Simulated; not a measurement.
# LaAl3N4 (ordering on rocksalt): the band gap by level of theory

All numbers come from a PAW code. The cell comes from a prototype generator: it can be a known phase or a hypothetical one. No magnetic order is allowed.

Structure: LaAl3N4, ordered on the rocksalt lattice (Pm-3m) with 8 atoms a cell, at its r2SCAN minimum. The symmetry is Pm-3m (No. 221, cubic); conventional cell a = 4.558 Å, 11.84 Å³ an atom. La is surrounded by 6 N at 2.28 Å; N is surrounded by 6 Al at 2.28 Å; Al is surrounded by 6 N at 2.28 Å; N is surrounded by 2 La at 2.28 Å and 4 Al at 2.28 Å.

```cif
data_structure
_symmetry_space_group_name_H-M 'P 1'
_symmetry_Int_Tables_number 1
_cell_length_a 4.5579
_cell_length_b 4.5579
_cell_length_c 4.5579
_cell_angle_alpha 90.000
_cell_angle_beta 90.000
_cell_angle_gamma 90.000
_cell_volume 94.68
loop_
_atom_site_label
_atom_site_type_symbol
_atom_site_fract_x
_atom_site_fract_y
_atom_site_fract_z
_atom_site_occupancy
La1 La 0.00000 0.00000 0.00000 1
N1 N 0.50000 0.50000 0.50000 1
Al1 Al 0.50000 0.50000 0.00000 1
N2 N 0.00000 0.00000 0.50000 1
Al2 Al 0.50000 0.00000 0.50000 1
N3 N 0.00000 0.50000 0.00000 1
Al3 Al 0.00000 0.50000 0.50000 1
N4 N 0.50000 0.00000 0.00000 1
```

On this one geometry the levels give:
```tsv
level	k mesh	gap (eV)	kind	edges	least direct gap (eV)
PBE	6×6×6	none (overlap 0.23)	–	–	–
PBE+SOC	6×6×6	none (overlap 0.61)	–	–	–
r2SCAN	6×6×6	none (overlap 0.02)	–	–	–
HSE06	4×4×4	0.30	indirect	M → Γ	0.32
```
All runs use a smearing of 0.02 eV.
Wave cutoffs: 420 eV, 500 eV (r2SCAN).

The HSE06 gap is indirect, 0.30 eV (M to Γ), below the direct gap of 0.32 eV at Γ. Least and direct gap differ so little that the kind isn't settled. With PBE+SOC the bands overlap by 0.61 eV (counted from 1, band 40 peaks at Γ–X (0.67 of the way from Γ) and band 41 bottoms out at Γ): no gap.

Direct and least gap lie within 0.04 eV at some levels, so the kind of gap isn't settled.

Only the levels marked +SOC include spin-orbit coupling.

Overlapping bands make a metal at that level, for which these meshes are coarse; small forces, stresses and energy differences are uncertain.

The meshes of the hybrids are coarse, so their gaps aren't converged to the digits shown.

Run times: 6 timed runs behind this (inputs of 8 atoms) took 3.2 to 28 s of wall time each (median 9.1 s), on 2 threads of AMD EPYC 7R13 (Zen 3), plus one NVIDIA H100 GPU for 2 of the runs. Of these: PBE band structure, 3.2 s on 2 threads; r2SCAN single point, 4.8 s on 2 threads; r2SCAN relaxation, 12 s on 2 threads; PBE relaxation, 13 s on 2 threads; HSE06 single point, 28 s on one NVIDIA H100 GPU, with 2 threads. This isn't a like-for-like benchmark. The hosts were shared, so the times are rough. The program was a development build.
